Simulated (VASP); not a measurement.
# CuCl in VASP: how settings move the PBE single point, part 2 of 2

VASP 6.6.1, plane waves, PAW; reference level PBE.

## Step 6: Altered input 4

INCAR

```
ENCUT = 520.000000
SIGMA = 0.020000
EDIFF = 1.00e-07
GGA = PE
PREC = Accurate
IBRION = -1
ISIF = 2
ISMEAR = -1
NBANDS = 16
NSW = 0
LASPH = .TRUE.
LCHARG = .FALSE.
LWAVE = .FALSE.
LREAL = .FALSE.
NELM = 2
```

KPOINTS

```
KPOINTS created by Atomic Simulation Environment
0
Gamma
8 8 8
0 0 0
```

POSCAR

```
Cu Cl
 1.0000000000000000
     0.0000000000000000    2.6787561796000001    2.6787561796000001
     2.7323313032000001    0.0000000000000000    2.6787561796000001
     2.7323313032000001    2.6787561796000001    0.0000000000000000
 Cu  Cl
   1   1
Cartesian
  0.0000000000000000  0.0000000000000000  0.0000000000000000
  1.3661656516000000  1.3393780897999998  1.3393780897999998
```

On the command line:

```console
$ mpirun -np 1 vasp_std
```

Printed to the terminal (iteration lines stand in OSZICAR):

```text
POSCAR found type information on POSCAR CuCl
 POSCAR found :  2 types and       2 ions
 LDA part: xc-table for (Slater+PW92), standard interpolation
 POSCAR, INCAR and KPOINTS ok, starting setup
 FFT: planning ... GRIDC
 FFT: planning ... GRID_SOFT
 FFT: planning ... GRID
 WAVECAR not read
 entering main loop
 -----------------------------------------------------------------------------
|                                                                             |
|           W    W    AA    RRRRR   N    N  II  N    N   GGGG   !!!           |
|           W    W   A  A   R    R  NN   N  II  NN   N  G    G  !!!           |
|           W    W  A    A  R    R  N N  N  II  N N  N  G       !!!           |
|           W WW W  AAAAAA  RRRRR   N  N N  II  N  N N  G  GGG   !            |
|           WW  WW  A    A  R   R   N   NN  II  N   NN  G    G                |
|           W    W  A    A  R    R  N    N  II  N    N   GGGG   !!!           |
|                                                                             |
|     The electronic self-consistency was not achieved in the given           |
|     number of steps (NELM). The forces and other quantities evaluated       |
|     might not be reliable so examine the results carefully. If you find     |
|     spurious results, we suggest increasing NELM, if you were close to      |
|     convergence or switching to a different ALGO or adjusting the           |
|     density mixing parameters otherwise.                                    |
|                                                                             |
 -----------------------------------------------------------------------------
```

OSZICAR:

```text
N       E                     dE             d eps       ncg     rms          rms(c)
DAV:   1     0.115959695564E+03    0.11596E+03   -0.85303E+03  1912   0.141E+03
DAV:   2     0.280272113620E+01   -0.11316E+03   -0.10285E+03  2048   0.266E+02
   1 F= 0.28027211E+01 E0= 0.28029233E+01  d E =-.404426E-03
```

OUTCAR, selected sections:

```text
k-points           NKPTS =     59   k-points in BZ     NKDIM =     59   number of bands    NBANDS=     16

   NELECT =      18.0000    total number of electrons

   dimension x,y,z NGX =    28 NGY =   28 NGZ =   28
   dimension x,y,z NGXF=    56 NGYF=   56 NGZF=   56

  energy-cutoff  :      520.00
  volume of cell :       39.21
      direct lattice vectors                 reciprocal lattice vectors
     0.000000000  2.678756180  2.678756180    -0.182993914  0.186653792  0.186653792
     2.732331303  0.000000000  2.678756180     0.182993914 -0.186653792  0.186653792
     2.732331303  2.678756180  0.000000000     0.182993914  0.186653792 -0.186653792

 k-points in reciprocal lattice and weights: KPOINTS created by Atomic Simulation Env
   0.00000000  0.00000000  0.00000000       0.002
   0.12500000  0.00000000  0.00000000       0.016
   0.25000000  0.00000000  0.00000000       0.016
   0.37500000  0.00000000  0.00000000       0.016
   0.50000000  0.00000000  0.00000000       0.008
   0.12500000  0.12500000  0.00000000       0.008
   0.25000000  0.12500000  0.00000000       0.031
   0.37500000  0.12500000 -0.00000000       0.031
[... 51 more k-points ...]

 E-fermi :   5.8017

 k-point     1 :       0.0000    0.0000    0.0000
  band No.  band energies     occupation
      1     -13.4114      2.00000
      2      -0.8765      2.00000
      3      -0.2134      2.00000
      4       0.3526      2.00000
      5       3.4764      2.00000
      6       3.5453      2.00000
      7       4.6072      2.00000
      8       4.9159      2.00000
      9       5.2766      2.00000
     10       5.6434      1.99927
     11      11.0850      0.00000
     12      11.5523      0.00000
     13      12.1156      0.00000
     14      16.4090      0.00000
     15      17.3848      0.00000
     16      18.6608      0.00000

 k-point     2 :       0.1250    0.0000    0.0000
  band No.  band energies     occupation
      1     -13.2769      2.00000
      2      -0.8024      2.00000
      3      -0.7009      2.00000
      4      -0.2039      2.00000
      5       3.5827      2.00000
      6       3.6966      2.00000
      7       4.5582      2.00000
      8       5.0144      2.00000
      9       5.3997      2.00000
     10       5.7555      1.81934
     11      10.9551      0.00000
     12      11.3707      0.00000
     13      12.4119      0.00000
     14      17.4066      0.00000
     15      18.1404      0.00000
     16      19.9217      0.00000

 k-point     3 :       0.2500    0.0000    0.0000
  band No.  band energies     occupation
      1     -12.6985      2.00000
      2      -1.7128      2.00000
      3      -0.7568      2.00000
      4      -0.4952      2.00000
      5       3.4029      2.00000
      6       3.5121      2.00000
      7       4.2241      2.00000
      8       4.7334      2.00000
      9       4.8954      2.00000
     10       6.3847      0.00000
     11      10.2382      0.00000
     12      11.3718      0.00000
     13      11.5103      0.00000
     14      15.2463      0.00000
     15      15.6774      0.00000
     16      16.7336      0.00000

[... the tables of k-points 4 to 59 left out ...]

  Total      -20.5127911    -21.0567130    -21.0567130     -0.0000000      0.0000000     -0.0000000
  in kB     -838.1188605   -860.3426132   -860.3426132     -0.0000000      0.0000000     -0.0000000
  external PRESSURE =    -852.9346957 kB  Pullay stress =       0.0000000 kB

 POSITION                                       TOTAL-FORCE (eV/Angst)
 -----------------------------------------------------------------------------------
      0.00000      0.00000      0.00000         0.000000     -0.000000     -0.000000
      1.36617      1.33938      1.33938         0.000000      0.000000      0.000000
 -----------------------------------------------------------------------------------
    total drift:                               -0.000001     -0.000001     -0.000001

  FREE ENERGIE OF THE ION-ELECTRON SYSTEM (eV)
  ---------------------------------------------------
  free  energy   TOTEN  =         2.8027211362 eV

  energy  without entropy=        2.8031255619  energy(sigma->0) =        2.80292335
```

Wall time 4.5 s (1 MPI rank of Intel Xeon Platinum 8488C, shared host); peak memory 0.15 GiB.

Changed: NELM = 2. The run ends without meeting its criterion.

NELM ends the electronic loop before the density is self-consistent; the first few steps don't even update it.

The cure: leave NELM at 60 or more.

## Step 7: Side by side

This closing draws on all 2 parts.

| run | changed | ending | energy change (meV/atom) | pressure (GPa) | gap on the mesh (eV; negative: overlap) | electronic steps | time | usable |
| --- | --- | --- | --- | --- | --- | --- | --- | --- |
| ref. | – | converged | 0 | 1.0 | 0.56 | 14 | 24 s | yes |
| 1 | NELM = 85, mesh 6×6×6 | converged | 0.4 | 1.0 | 0.56 | 14 | 13 s | yes |
| 2 | NBANDS = 13, ISPIN = 2, MAGMOM = 1 1, ISYM = 3 | crashed | – | – | – | 5 | 14 s | no |
| 3 | ISYM = 0, BMIX = 0.5, LDAU = .TRUE., LDAUTYPE = 2, LDAUL = 2 -1, LDAUU = 6.0 0, LDAUJ = 0 0, LMAXMIX = 4, NELM = 81, mesh 4×4×4 | converged | – | 1.6 | 1.88 | 14 | 17 s | no |
| 4 | NELM = 2 | not converged | – | – | – | 2 | 4.5 s | no |

Of 4 altered inputs, 2 gave no result, 1 ended normally on a faulty or unsound input, 1 gave usable results. «NELM = 85, mesh 6×6×6» moves the energy by 0.4 meV/atom.
